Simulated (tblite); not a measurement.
Settings test, tblite on CuI

Simulated with tblite 0.8.0. This is a test of settings. The cell was built from a prototype and was relaxed with r2SCAN in plane waves (unnamed code). Not every such cell is a known phase. All runs are without spin polarisation.

It is hexagonal, P6_3mc (No. 186); conventional cell a = 4.246 Å, c = 7.001 Å, 27.33 Å³ an atom. Cu has 4 I at 2.60–2.61 Å; I has 4 Cu at 2.60–2.61 Å.

The base run uses GFN2-xTB on a cluster of 72 atoms.

```python
import json
from ase import Atoms
from ase.build import make_supercell
from ase.units import Bohr, GPa, Hartree
from tblite.interface import Calculator

atoms = Atoms(['Cu', 'Cu', 'I', 'I'],
              cell=[[4.24645656, 0.0, 0.0], [-2.12322828, 3.67753926, 0.0], [0.0, 0.0, 7.00055865]],
              scaled_positions=[[0.333333333, 0.666666667, 0.001535159], [0.666666667, 0.333333333, 0.501535159], [0.333333333, 0.666666667, 0.373464841], [0.666666667, 0.333333333, 0.873464841]],
              pbc=True)
cluster = make_supercell(atoms, [[3, 0, 0], [0, 3, 0], [0, 0, 2]])
calc = Calculator('GFN2-xTB', cluster.numbers, cluster.positions / Bohr, lattice=cluster.cell[:] / Bohr, periodic=cluster.pbc)
calc.set('temperature', 0.02 / Hartree)
calc.set('max-iter', 150)
res = calc.singlepoint()
levels = res.get('orbital-energies') * Hartree
nv = round(res.get('orbital-occupations').sum() / 2)
cells = len(cluster) // len(atoms)
out = {'energy_per_cell': res.get('energy') * Hartree / cells, 'homo': levels[nv - 1], 'lumo': levels[nv],
       'stress': (-res.get('virial') * Hartree / cluster.get_volume() / GPa).tolist(), 'charges': res.get('charges')[:len(atoms)].tolist(), 'electrons': 2 * nv / cells}
json.dump(out, open('results.json', 'w'))
for key, value in out.items():
    print(key, value)
```

Command: `python run.py`. It took 9.2 s on 1 thread of Intel(R) Xeon(R) 6975P-C (Granite Rapids) (shared host), peak memory 0.14 GiB.

It converged with a gap of 5.82 eV and a pressure of 0.63 GPa (positive in compression). xTB was fitted to molecules, so gaps, charges and pressures of solids can be far off.

Each further run moved one setting: accuracy (scale of the thresholds); temperature (electronic temperature in eV); mixer-damping (damping of the charge mixer); max-iter (limit on cycles); cluster (size of the cluster in conventional cells). Changes are from the base run, which isn't itself converged in every setting; energies of another Hamiltonian, functional, basis or charge aren't compared, and those at a high electronic temperature are mostly its entropy term.

```csv
setting,how it ended,gap change (eV),energy change (meV/atom),pressure change (GPa),time (s)
accuracy = 0.01,converged,0.00,0.0,0.00,9.9
temperature = 0.3,converged,0.00,0.0,0.00,7.6
mixer-damping = 0.1,converged,0.00,0.0,0.00,9.3
max-iter = 5 (poor on purpose),not converged,–,–,–,4.8
cluster = 1x1x1 (poor on purpose),converged,0.46,1740.1,15.26,0.63
```

accuracy = 0.01 changes nothing that matters here. temperature = 0.3 changes nothing that matters here. mixer-damping = 0.1 changes nothing that matters here. With max-iter = 5 the cycle ended unconverged.

The end of the log, shortened, for max-iter = 5:

```
------------------------------------------------------------
  cycle        total energy    energy error   density error
------------------------------------------------------------
      1     -280.8683441901  -2.8132535E+02   1.3555936E-01
      2     -281.5920625191  -7.2371833E-01   7.3625404E-02
      3     -281.5958411125  -3.7785934E-03   3.5934681E-02
      4     -281.5967031172  -8.6200468E-04   1.5349351E-03
      5     -281.5967992031  -9.6085894E-05   7.8976556E-04
------------------------------------------------------------
 total:                                   4.332 sec
tblite.exceptions.TBLiteRuntimeError: SCF not converged in 5 cycles
```

No spin-orbit coupling is included; it can move band edges with weight on the heavy atoms by tenths of an eV.
